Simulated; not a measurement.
## rocksalt-structured ThSb

Method: HSE06, scalar-relativistic; no spin polarisation; PAW, 420 eV, Γ-centred 6×6×6 mesh, 0.05 eV Gaussian smearing; PAW files: the program's generated set soft_2.

```
CELL_PARAMETERS angstrom
0.00000 3.17018 3.17018
3.17018 0.00000 3.17018
3.17018 3.17018 0.00000
ATOMIC_POSITIONS crystal
Th 0.50000 0.50000 0.50000
Sb 0.00000 0.00000 0.00000
```

The start was a prototype's sites filled with these elements; the Crystallography Open Database holds the compound in this structure.

The volume is at zero pressure for this level.

The cell has space group Fm-3m (read at 0.01 Å). In it the stress is 0.00, 0.00, 0.00, 0.00, 0.00, 0.00 GPa and the largest force component 0.000 eV/Å. Each change below starts from this cell, without further relaxation. Stress is in GPa, positive in compression, in the order xx, yy, zz, yz, xz, xy; energies are counted from the cell above and are free energies with the smearing's entropy, which match forces and stress in a metal.

**Question.** What happens when atom 1 (Th) is moved by 0.12 Å along x?

**Answer.** The energy changes by 57.0 meV per cell, and the force on it along the shift is -0.962 eV/Å (−F/u = 8.02 eV/Å²). Stress: 1.37, -0.06, -0.06, 0.00, 0.00, 0.00.
| atom | Fx (eV/Å) | Fy | Fz |
| --- | --- | --- | --- |
| Th1 | -0.962 | 0.000 | 0.000 |
| Sb2 | 0.962 | 0.000 | 0.000 |
In a harmonic crystal the energy would rise by −½F·u = ½ × 8.02 × 0.12² eV = 57.7 meV, which matches.

**Question.** What stress follows from an engineering strain of 1 % in xy, atoms carried along?

**Answer.** 0.00, 0.00, 0.00, 0.00, 0.00, -0.20 GPa; the energy changes by 0.4 meV per cell.
The change of the stress over the strain gives a clamped-atom stiffness of about 20 GPa for this component.

No spin–orbit coupling, a notable omission for heavy elements. The cell is a metal with an odd number of electrons, and spin polarisation wasn't tried. Pressures of hybrids are less tightly converged. For a metal under a hybrid functional this mesh is coarse.

The Th displacement meets a strong restoring force, while the xy shear meets little resistance. In rocksalt, moving Th along x shortens one Th–Sb contact and lengthens the opposite one, whereas this shear mainly bends bond angles and leaves the nearest-neighbour lengths unchanged to first order. Electron counting with Th(IV) and Sb(−III) leaves one electron per formula unit for states of probably mainly Th 6d character, consistent with the metallic state.

Both sites are inversion centres, so a uniform strain induces no internal displacement, and the clamped-atom stiffness of about 20 GPa is also the relaxed-atom value. The same symmetry makes the stress even in the displacement: the 1.37 GPa along x is an anharmonic response, not a linear coupling. The energy lying slightly below the harmonic estimate suggests weak hardening of the mode. These results support local stability against the relative sublattice shift and this shear, but do not establish stability against phonons away from the zone centre.

Time and hardware: 3 timed runs behind this (HSE06 single point; inputs of 2 atoms) took 60 s to 4.5 min of wall time each, on 4 threads of Intel Xeon Platinum 8259CL (Skylake/Cascade Lake). Launch command: `dft run input.yaml --threads 4 --pin off --max-ram 8192MiB --backend cpu --events-out ev --progress --plain --runs-dir out`. The hosts were shared, so the times are rough. The program was a development build.
